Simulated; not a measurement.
**C(111) with F on 25 % of the top atoms and H on the rest: bands and core levels**

Wanted: the XPS lines and the band structure of C(111) with F on 25 % of the top atoms and H on the rest.

Calculated with an electronic-structure code; DFT, PBE, plane-wave PAW, scalar-relativistic; PAW set soft_1.

### Step 1. Set-up

The cell holds 32 atoms: 1 F, 7 H and 24 C. Its edges and angles: a = 5.044 Å, b = 5.044 Å, c = 21.024 Å, α = 90.0°, β = 90.0°, γ = 60.0°. It derives from C. How the cell was made: terminated face; group: F; share of top atoms: 0.25; rest: H; oxygen in back bonds: 0; lower face: H. Regions: ad, 4 atoms (1 F and 3 H); L1, 4 atoms (4 C); L2, 4 atoms (4 C); L3, 4 atoms (4 C); mid, 4 atoms (4 C); rest, 12 atoms (8 C and 4 H). Vacuum lies along c.

### Step 2. Relaxation

Levels and vacuum steps follow bond lengths, so the atoms are relaxed first. 12 atoms are held to stand for the bulk. A dipole correction cancels the field between unlike faces.

File input.yaml:

```yaml
crystal:
  lattice:
    - [5.044499777, 0.0, 0.0]
    - [2.5222498885, 4.3686649563, 0.0]
    - [0.0, 0.0, 21.0236689229]
  atoms:
    - { symbol: F, position: [0.0, 0.0, 0.667041941] }
    - { symbol: H, position: [0.5, 0.0, 0.654674927] }
    - { symbol: H, position: [0.0, 0.5, 0.654674927] }
    - { symbol: H, position: [0.5, 0.5, 0.654674927] }
    - { symbol: C, position: [0.0, 0.0, 0.606158182] }
    - { symbol: C, position: [0.5, 0.0, 0.606158182] }
    - { symbol: C, position: [0.0, 0.5, 0.606158182] }
    - { symbol: C, position: [0.5, 0.5, 0.606158182] }
    - { symbol: C, position: [0.833333333, 0.333333333, 0.581669016] }
    - { symbol: C, position: [0.333333333, 0.333333333, 0.581669016] }
    - { symbol: C, position: [0.833333333, 0.833333333, 0.581669016] }
    - { symbol: C, position: [0.333333333, 0.833333333, 0.581669016] }
    - { symbol: C, position: [0.833333333, 0.333333333, 0.50820152] }
    - { symbol: C, position: [0.333333333, 0.333333333, 0.50820152] }
    - { symbol: C, position: [0.833333333, 0.833333333, 0.50820152] }
    - { symbol: C, position: [0.333333333, 0.833333333, 0.50820152] }
    - { symbol: C, position: [0.166666667, 0.166666667, 0.483712355] }
    - { symbol: C, position: [0.666666667, 0.166666667, 0.483712355] }
    - { symbol: C, position: [0.166666667, 0.666666667, 0.483712355] }
    - { symbol: C, position: [0.666666667, 0.666666667, 0.483712355] }
    - { symbol: C, position: [0.166666667, 0.166666667, 0.410244859] }
    - { symbol: C, position: [0.666666667, 0.166666667, 0.410244859] }
    - { symbol: C, position: [0.166666667, 0.666666667, 0.410244859] }
    - { symbol: C, position: [0.666666667, 0.666666667, 0.410244859] }
    - { symbol: C, position: [0.0, 0.0, 0.385755694] }
    - { symbol: C, position: [0.5, 0.0, 0.385755694] }
    - { symbol: C, position: [0.0, 0.5, 0.385755694] }
    - { symbol: C, position: [0.5, 0.5, 0.385755694] }
    - { symbol: H, position: [0.0, 0.0, 0.332958059] }
    - { symbol: H, position: [0.5, 0.0, 0.332958059] }
    - { symbol: H, position: [0.0, 0.5, 0.332958059] }
    - { symbol: H, position: [0.5, 0.5, 0.332958059] }
kpoints:
  mp_grid: { grid: [6, 6, 1] }
scf:
  occupations: { method: fermi_dirac, width: 0.02 }
  n_extra_bands: 23
hamiltonian:
  xc: pbe
  pseudopotentials: { kind: paw, paw: { folder: soft_1 } }
output:
  forces: true
  write_potential: true
  volumetric_format: []
efield:
  axis: 3
  dipole_correction: true
relax:
  f_tol: 0.03
  max_steps: 70
  constraints: [{ sites: [20, 21, 22, 23, 24, 25, 26, 27, 28, 29, 30, 31] }]
```

Run with:

```sh
> dft run input.yaml --threads 4 --pin off --max-ram 11264MiB --backend cpu --events-out ev --progress --plain --runs-dir out
```

Numbers of over 12 decimals in the logs are rounded to 6 here.

The program printed:

```text
scf.n_extra_bands = 23 over 55 filled bands (N_el = 110.0): the run solves 78 bands
Engine: dft, x86_64-unknown-linux-gnu
Pseudopotentials: kind: paw
Pseudopotential: F, paw, valence charge 7, recommended cutoff 420 eV (normal), soft_1/F.paw
Pseudopotential: H, paw, valence charge 1, recommended cutoff 420 eV (normal), soft_1/H.paw
Pseudopotential: C, paw, valence charge 4, recommended cutoff 420 eV (normal), soft_1/C.paw
Functional definition: PBE
  parameter kappa = 0.804
  parameter beta = 0.066725
  exchange = pbe_x(kappa = kappa, mu = beta*pi^2/3)
  correlation = pbe_c(beta = beta)
Crystal: 32 atoms, lattice volume = 463.314 Å³
Basis set: ecut = 420 eV, 9137 PW (Γ), exchange–correlation on 72×72×288 points (8 copies of the dense FFT grid, shifted against one another)
Bands: 78, of which v1, the nominal top of the filled ones, is band 55 counted from 1 (54 counted from 0)
Symmetry: 6 space group operations
Space group: P3m1 (ITA 156), of the structure as read, at distance tolerance 7.7e-5 Å
k-points: 7 of 36 (time reversal used)
Non-local potential: F, projectors of the file, l = 0: 2, l = 1: 2, l = 2: 1
Non-local potential: H, projectors of the file, l = 0: 2, l = 1: 1
Non-local potential: C, projectors of the file, l = 0: 2, l = 1: 2, l = 2: 1
PAW form: soft (Blöchl's): semilocal exchange-correlation on the pseudo side does not see the compensation charge
PAW one-centre angular grid: F, 110 points (default); XC on 64 Gauss nodes
PAW one-centre angular grid: H, 110 points (default); XC on 64 Gauss nodes
PAW one-centre angular grid: C, 110 points (default); XC on 64 Gauss nodes
Initial density: superposition of atomic densities (neutral atoms: chi_scale 0, normalization atom)
Initial wavefunctions: pseudopotential atomic-orbital guess
Functional: x = pbe(κ = 0.804, μ = 0.219515), c = pbe(β = 0.066725)
SCF iter   1: F=—  HF=-6951.560659 eV  |F-HF|=—  |Δ(HF+E_count)|=         —  Δρ=9.01e-2  dr2=3.30e1  ethr=3.10e-3  p=0.000 e·Å  D=6.56e-7 V/Å  ΔV_dip=-0.00 eV  dr2_dipole=3.13e-2  V_vac-E_F(+/−)=7.04/7.04 eV  ⟨swp⟩=9.7  Hψ=3425  notcnv=0  defer=50
efield: sawtooth ramp at fractional position 0.9500 (placed from the atoms, in the widest stretch of the axis that holds none; the zero of the levels goes with the place), width 0.1000; the density the first Hamiltonian is built on has a dipole p = 0.000 e·Å; the dipole correction subtracts the counter field D = 6.56e-7 V/Å, which shifts the + side's vacuum level by -0.00 eV against the − side's; the planar-averaged density in the ramp window peaks in size at 3.7e-6 e/Å³
preconditioner: auto → Resta (q_TF=auto, 2.147 Å⁻¹)  ε∞=2.2  [insulator: Δε(μ)=6.004 eV  Ē_g=16.823 eV  σ=0.020 eV  W_gap=1.00  n_scr=80 (ndim 8)  ℏωp=18.1 eV  f_vac=0.554  D(μ)=0.00/eV (n_scr^D=0)  ε∞_Penn≈2.2  vacuum switching on, ρ_ref=2.1e-2 e/Å³]
SCF iter   2: F=—  HF=-6941.676718 eV  |F-HF|=—  |Δ(HF+E_count)|=    9.88e0  Δρ=4.24e-2  dr2=6.05e0  ethr=3.10e-3  p=-0.122 e·Å  D=-4.75e-2 V/Å  ΔV_dip=1.00 eV  dr2_dipole=3.99e-3  V_vac-E_F(+/−)=4.50/3.50 eV  ⟨swp⟩=6.1  Hψ=1268  notcnv=0  defer=121
SCF iter   3: F=—  HF=-6939.912423 eV  |F-HF|=—  |Δ(HF+E_count)|=    1.76e0  Δρ=6.92e-3  dr2=1.93e-1  ethr=3.10e-3  p=-0.037 e·Å  D=-1.43e-2 V/Å  ΔV_dip=0.30 eV  dr2_dipole=1.22e-2  V_vac-E_F(+/−)=2.73/2.43 eV  ⟨swp⟩=13.0  Hψ=2077  notcnv=0  defer=121
SCF iter   4: F=—  HF=-6939.902552 eV  |F-HF|=—  |Δ(HF+E_count)|=   9.87e-3  Δρ=2.44e-3  dr2=2.06e-2  ethr=1.76e-4  p=-0.110 e·Å  D=-4.31e-2 V/Å  ΔV_dip=0.91 eV  dr2_dipole=3.76e-3  V_vac-E_F(+/−)=3.01/2.10 eV  ⟨swp⟩=7.9  Hψ=1175  notcnv=0  defer=126
SCF iter   5: F=—  HF=-6939.905677 eV  |F-HF|=—  |Δ(HF+E_count)|=   3.13e-3  Δρ=8.06e-4  dr2=3.76e-3  ethr=1.87e-5  p=-0.071 e·Å  D=-2.76e-2 V/Å  ΔV_dip=0.58 eV  dr2_dipole=1.01e-3  V_vac-E_F(+/−)=2.82/2.24 eV  ⟨swp⟩=7.4  Hψ=1101  notcnv=0  defer=121
SCF iter   6: F=—  HF=-6939.905977 eV  |F-HF|=—  |Δ(HF+E_count)|=   3.00e-4  Δρ=2.54e-4  dr2=1.95e-4  ethr=3.42e-6  p=-0.085 e·Å  D=-3.32e-2 V/Å  ΔV_dip=0.70 eV  dr2_dipole=5.25e-6  V_vac-E_F(+/−)=2.91/2.22 eV  ⟨swp⟩=6.1  Hψ=1017  notcnv=0  defer=120
SCF iter   7: F=—  HF=-6939.906176 eV  |F-HF|=—  |Δ(HF+E_count)|=   1.99e-4  Δρ=7.79e-5  dr2=1.59e-5  ethr=1.77e-7  p=-0.084 e·Å  D=-3.27e-2 V/Å  ΔV_dip=0.69 eV  dr2_dipole=1.59e-7  V_vac-E_F(+/−)=2.90/2.22 eV  ⟨swp⟩=2.0  Hψ=923  notcnv=0  defer=120
SCF iter   8: F=-6939.906198 eV  HF=-6939.906198 eV  |F-HF|=4.80e-8  |Δ(HF+E_count)|=   2.16e-5  Δρ=2.44e-5  dr2=1.94e-6  ethr=1.45e-8  p=-0.084 e·Å  D=-3.28e-2 V/Å  ΔV_dip=0.69 eV  dr2_dipole=4.49e-8  V_vac-E_F(+/−)=2.91/2.22 eV  ⟨swp⟩=12.0  Hψ=5220  notcnv=0
SCF 1 converged in 8 iterations: F = -6939.906198 eV  dr2 = 1.94e-6
  greatest PAW one-centre occupation: 0.932 electrons in one spin orbital (limit 2), on the F atom at site 0 (counted from 0), in its partial waves of l = 0
relax step   1: F+E_penalty+E_count = -6939.90619766 eV  Δ(F+E_penalty+E_count) = +0.000e0 eV  max|allowed force component| = 5.654e0 eV/Å  Δτ_max = 0.0000 Å  (8 SCF iters, dr2 threshold 2.25e-5 eV, accepted)
Initial density: handed on by an earlier stage of this run
Initial wavefunctions: those handed on with the density
iter 1 solved again at ethr=1.06e-4 eV; its pass at ethr=3.10e-3 eV (dr2=1.17e-1 eV) is discarded
SCF iter   1: F=—  HF=-6940.524782 eV  |F-HF|=—  |Δ(HF+E_count)|=         —  Δρ=7.81e-3  dr2=1.16e-1  ethr=1.06e-4  p=-0.084 e·Å  D=-3.28e-2 V/Å  ΔV_dip=0.69 eV  dr2_dipole=2.05e-3  V_vac-E_F(+/−)=2.90/2.22 eV  ⟨swp⟩=6.0  Hψ=2492  notcnv=0  defer=119
efield: sawtooth ramp at fractional position 0.9500 (handed on by an earlier solve), width 0.1000; the density the first Hamiltonian is built on has a dipole p = -0.084 e·Å; the dipole correction subtracts the counter field D = -3.28e-2 V/Å, which shifts the + side's vacuum level by +0.69 eV against the − side's; the planar-averaged density in the ramp window peaks in size at 8.3e-6 e/Å³
preconditioner: auto → Resta (q_TF=auto, 2.147 Å⁻¹)  ε∞=2.3  [insulator: Δε(μ)=2.857 eV  Ē_g=15.743 eV  σ=0.020 eV  W_gap=1.00  n_scr=80 (ndim 8)  ℏωp=18.1 eV  f_vac=0.577  D(μ)=0.00/eV (n_scr^D=0)  ε∞_Penn≈2.3  vacuum switching on, ρ_ref=1.8e-2 e/Å³]
SCF iter   2: F=—  HF=-6940.495421 eV  |F-HF|=—  |Δ(HF+E_count)|=   2.94e-2  Δρ=3.25e-3  dr2=1.47e-2  ethr=1.06e-4  p=-0.109 e·Å  D=-4.26e-2 V/Å  ΔV_dip=0.90 eV  dr2_dipole=3.07e-4  V_vac-E_F(+/−)=3.12/2.22 eV  ⟨swp⟩=6.9  Hψ=946  notcnv=0  defer=118
[...]
SCF iter   2: F=—  HF=-6940.634059 eV  |F-HF|=—  |Δ(HF+E_count)|=   8.13e-6  Δρ=6.23e-5  dr2=7.78e-6  ethr=5.31e-8  p=-0.163 e·Å  D=-6.35e-2 V/Å  ΔV_dip=1.33 eV  dr2_dipole=3.24e-7  V_vac-E_F(+/−)=3.57/2.24 eV  ⟨swp⟩=2.1  Hψ=897  notcnv=0  defer=115
SCF iter   3: F=—  HF=-6940.634058 eV  |F-HF|=—  |Δ(HF+E_count)|=   3.27e-7  Δρ=2.51e-5  dr2=1.49e-6  ethr=7.07e-9  p=-0.163 e·Å  D=-6.37e-2 V/Å  ΔV_dip=1.34 eV  dr2_dipole=7.10e-8  V_vac-E_F(+/−)=3.58/2.24 eV  ⟨swp⟩=2.0  Hψ=811  notcnv=0  defer=115
SCF iter   4: F=—  HF=-6940.634058 eV  |F-HF|=—  |Δ(HF+E_count)|=   2.05e-8  Δρ=6.88e-6  dr2=1.43e-7  ethr=1.36e-9  p=-0.163 e·Å  D=-6.37e-2 V/Å  ΔV_dip=1.34 eV  dr2_dipole=2.38e-8  V_vac-E_F(+/−)=3.58/2.24 eV  ⟨swp⟩=2.0  Hψ=816  notcnv=0  defer=115
SCF iter   5: F=-6940.634058 eV  HF=-6940.634058 eV  |F-HF|=1.53e-9  |Δ(HF+E_count)|=   1.87e-8  Δρ=1.54e-6  dr2=7.70e-9  ethr=9.09e-11  p=-0.163 e·Å  D=-6.37e-2 V/Å  ΔV_dip=1.34 eV  dr2_dipole=1.89e-13  V_vac-E_F(+/−)=3.58/2.24 eV  ⟨swp⟩=10.0  Hψ=3870  notcnv=0
SCF 7 converged in 5 iterations: F = -6940.634058 eV  dr2 = 7.70e-9
relax step   7: F+E_penalty+E_count = -6940.63405837 eV  Δ(F+E_penalty+E_count) = -1.133e-4 eV  max|allowed force component| = 1.387e-3 eV/Å  Δτ_max = 0.0014 Å  (5 SCF iters, accepted)
NSCF: frozen V_eff on 7 k-points
the search or the solves at the SCF's close seem to have found levels that the self-consistency loop had missed (the run counts 1). By its estimate they hold under 1e-12 electrons; where the run keeps them, the occupations were computed again with them
WARN: The output density's exchange-correlation potential varies sharply where the density is thin. Do not read a vacuum level from v_tot or v_xc, or from such a field of the output density. On a cell that repeats whose density bears no net charge and no dipole along the vacuum's axis use v_es (v_loc + v_h of the components); under efield.dipole_correction with no amplitude use v_es + v_field, which holds any externa [...]
SCF converged after 5 iterations
Free energy (F): -6940.634058 eV
Harris-Foulkes:  -6940.634058 eV  (|F-HF|=1.53e-9)
Internal energy: -6940.634058 eV  (E = F + TS)
E sigma→0 (E₀):  -6940.634058 eV
Fermi energy:    2.590823 eV
Dipole field:    D = -0.063682 V/Å  (p = -0.163054 e·Å, saw-weighted, corrected)
Work function:   Φ+ = 3.5772 eV   Φ− = 2.2385 eV
Levels:          The Fermi level and band energies are counted from a zero that moves with the ramp; work functions are not
--- Per-component energies (eV) ---
  E_band       = -809.019350
  E_kinetic    = 2444.140041
  E_local      = -78454.470429  (includes V_loc(G=0)·N_el)
  E_nonlocal   = 642.178719
  E_hartree    = 38205.460392
  E_xc         = -1282.118541
  E_vxc        = -1589.905045  (∫ρ·V_xc dr)
  E_paw        = -2608.283006  (= ΣΔE_a)
  E_vpaw       = -262.733483  (= ΣTr[D̂ρ^β])
  E_aug_tail   = -0.006158  (compensation charges beyond the density's cutoff)
  E_efield     = 0.005192  (sawtooth field / dipole correction)
  E_vefield    = 0.847405  (∫n·V_field dr)
  E_ewald      = 34112.459733
  E_smearing   = -0.000000  (= −TS)
  E_closure    = -0.000000  (closes the sum)
  Σ components = -6940.634058   (vs F -6940.634058, Δ=0.00e0)
--- Forces (eV/Å), atoms counted from 1 ---
  atom   1  F      0.00000000     0.00000000     0.00034573
  atom   2  H      0.00000000     0.00038457    -0.00009634
  atom   3  H      0.00033305    -0.00019229    -0.00009634
  atom   4  H     -0.00033305    -0.00019229    -0.00009634
  atom   5  C     -0.00000000    -0.00000000    -0.00099823
  atom   6  C     -0.00000000    -0.00000543    -0.00032279
  atom   7  C     -0.00000470     0.00000271    -0.00032279
  atom   8  C      0.00000470     0.00000271    -0.00032279
  atom   9  C     -0.00000000     0.00007684     0.00027319
  atom  10  C     -0.00000000     0.00000000    -0.00022911
  atom  11  C     -0.00006655    -0.00003842     0.00027319
  atom  12  C      0.00006655    -0.00003842     0.00027319
  atom  13  C      0.00000000    -0.00081924    -0.00034857
  atom  14  C      0.00000000    -0.00000000     0.00021682
  atom  15  C      0.00070948     0.00040962    -0.00034857
  atom  16  C     -0.00070948     0.00040962    -0.00034857
  atom  17  C      0.00012423     0.00007172    -0.00028605
  atom  18  C     -0.00012423     0.00007172    -0.00028605
  atom  19  C     -0.00000000    -0.00014345    -0.00028605
  atom  20  C      0.00000000     0.00000000     0.00138667
  atom  21  C     -0.00458036    -0.00264447    -0.89701343
  atom  22  C      0.00458036    -0.00264447    -0.89701343
  atom  23  C     -0.00000000     0.00528895    -0.89701343
  atom  24  C     -0.00000000    -0.00000000    -0.85793455
  atom  25  C      0.00000000     0.00000000     0.76850599
  atom  26  C      0.00000000     0.00186305     0.77923408
  atom  27  C      0.00161345    -0.00093152     0.77923408
  atom  28  C     -0.00161345    -0.00093152     0.77923408
  atom  29  H      0.00000000    -0.00000000     0.11019501
  atom  30  H      0.00000000    -0.00153724     0.11145502
  atom  31  H     -0.00133129     0.00076862     0.11145502
  atom  32  H      0.00133129     0.00076862     0.11145502
  max |Σ_I F_I| component: 1.74e-4 eV/Å
--- Band table (eV; the first three rows and the last of 7) ---
  k-point 0: bands = [... 51 lower, 0.0998, 0.0998, 1.1381, 1.1381, 4.0297, 5.1645, 5.6013, 6.3526, ... 19 higher]
  k-point 1: bands = [... 51 lower, -0.3490, -0.2063, 0.4291, 0.8806, 4.1962, 5.3396, 5.7921, 6.3709, ... 19 higher]
  k-point 2: bands = [... 51 lower, -1.1713, -0.9295, -0.4421, 0.2308, 4.6800, 5.7673, 6.2439, 6.3790, ... 19 higher]
  k-point 6: bands = [... 51 lower, -2.1301, -0.8793, -0.6387, -0.5626, 5.9667, 5.9693, 5.9698, 6.6885, ... 19 higher]
--- Relaxed structure (7 steps of the walk, 6 accepted, 0 SCFs on fresh bases) ---
  F+E_penalty+E_count = -6940.63405837 eV   max|allowed force component| = 1.387e-3 eV/Å
  atoms:
    - { symbol: F, position: [8.543645985005213e-19, 0, 0.672581] }
    - { symbol: H, position: [0.499679, 0.000642631, 0.658110] }
    - { symbol: H, position: [0.000642631, 0.499679, 0.658110] }
    - { symbol: H, position: [0.499679, 0.499679, 0.658110] }
    - { symbol: C, position: [-2.291368094798021e-19, 0, 0.604673] }
    - { symbol: C, position: [0.499548, 0.000904361, 0.605706] }
    - { symbol: C, position: [0.000904361, 0.499548, 0.605706] }
    - { symbol: C, position: [0.499548, 0.499548, 0.605706] }
    - { symbol: C, position: [0.832805, 0.334391, 0.582201] }
    - { symbol: C, position: [0.333333, 0.333333, 0.582076] }
    - { symbol: C, position: [0.832805, 0.832805, 0.582201] }
    - { symbol: C, position: [0.334391, 0.832805, 0.582201] }
    - { symbol: C, position: [0.833545, 0.332911, 0.508260] }
    - { symbol: C, position: [0.333333, 0.333333, 0.508312] }
    - { symbol: C, position: [0.833545, 0.833545, 0.508260] }
    - { symbol: C, position: [0.332911, 0.833545, 0.508260] }
    - { symbol: C, position: [0.166727, 0.166727, 0.483762] }
    - { symbol: C, position: [0.666547, 0.166727, 0.483762] }
    - { symbol: C, position: [0.166727, 0.666547, 0.483762] }
    - { symbol: C, position: [0.666667, 0.666667, 0.483890] }
    - { symbol: C, position: [0.166667, 0.166667, 0.410245] }
    - { symbol: C, position: [0.666667, 0.166667, 0.410245] }
    - { symbol: C, position: [0.166667, 0.666667, 0.410245] }
    - { symbol: C, position: [0.666667, 0.666667, 0.410245] }
    - { symbol: C, position: [0.0, 0.0, 0.385756] }
    - { symbol: C, position: [0.5, 0.0, 0.385756] }
    - { symbol: C, position: [0.0, 0.5, 0.385756] }
    - { symbol: C, position: [0.5, 0.5, 0.385756] }
    - { symbol: H, position: [0.0, 0.0, 0.332958] }
    - { symbol: H, position: [0.5, 0.0, 0.332958] }
    - { symbol: H, position: [0.0, 0.5, 0.332958] }
    - { symbol: H, position: [0.5, 0.5, 0.332958] }
```

It took 83 s on 4 threads of Intel Xeon at 2.50GHz (Skylake/Cascade Lake), shared host; peak memory 1.1 GiB; 5 min of CPU time.

Relaxation path:

| step | energy less that of the first step (eV) | largest force component (eV/Å) |
| --- | --- | --- |
| 1 | 0.0000 | 5.6542 |
| 2 | -0.5873 | 2.8194 |
| 3 | -0.7153 | 0.8359 |
| 4 | -0.6591 | 1.0349 |
| 5 | -0.7273 | 0.1366 |
| 6 | -0.7277 | 0.0325 |
| 7 | -0.7279 | 0.0014 |

Relaxation step 4 was tried and not accepted.

Forces are held to the 6 operations that the run works with; a distortion that breaks them can't arise in this run.

The atoms that moved most (Å):

```csv
atom,dx,dy,dz,length
F1,0.000,0.000,0.116,0.116
H3,0.002,-0.001,0.072,0.072
H2,0.000,0.003,0.072,0.072
H4,-0.002,-0.001,0.072,0.072
C5,0.000,0.000,-0.031,0.031
C9,0.000,0.005,0.011,0.012
C12,0.004,-0.002,0.011,0.012
C11,-0.004,-0.002,0.011,0.012
```

Numbers from this step:

- free energy: -6940.6341 eV
- Fermi energy: 2.591 eV
- symmetry operations: 6
- gap on the k-mesh: 2.892 eV
- ionisation potential, upper face: 5.030 eV
- upper vacuum level less the lowest empty level (Kohn–Sham affinity): 2.138 eV
- ionisation potential, lower face: 3.691 eV

The relaxation ends 23 meV an atom lower, with a largest force component of 0.0014 eV/Å on the free atoms.

(Continued in part 2 of 4.)

[Logs are printed without paths, hosts, clocks, repeated set-up lines and the standing remarks that a program may print on its own settings, such as how far it seeks lower states.]

[Hosts, paths, dates, database ids (printed as entryN), source tags and the programs' standing remarks are cut or masked in the printed files.]

[Maps of the electrostatic potential energy from the program leave out the sawtooth potential of an applied field or a dipole correction, so their vacuum need not be flat; work functions include it.]
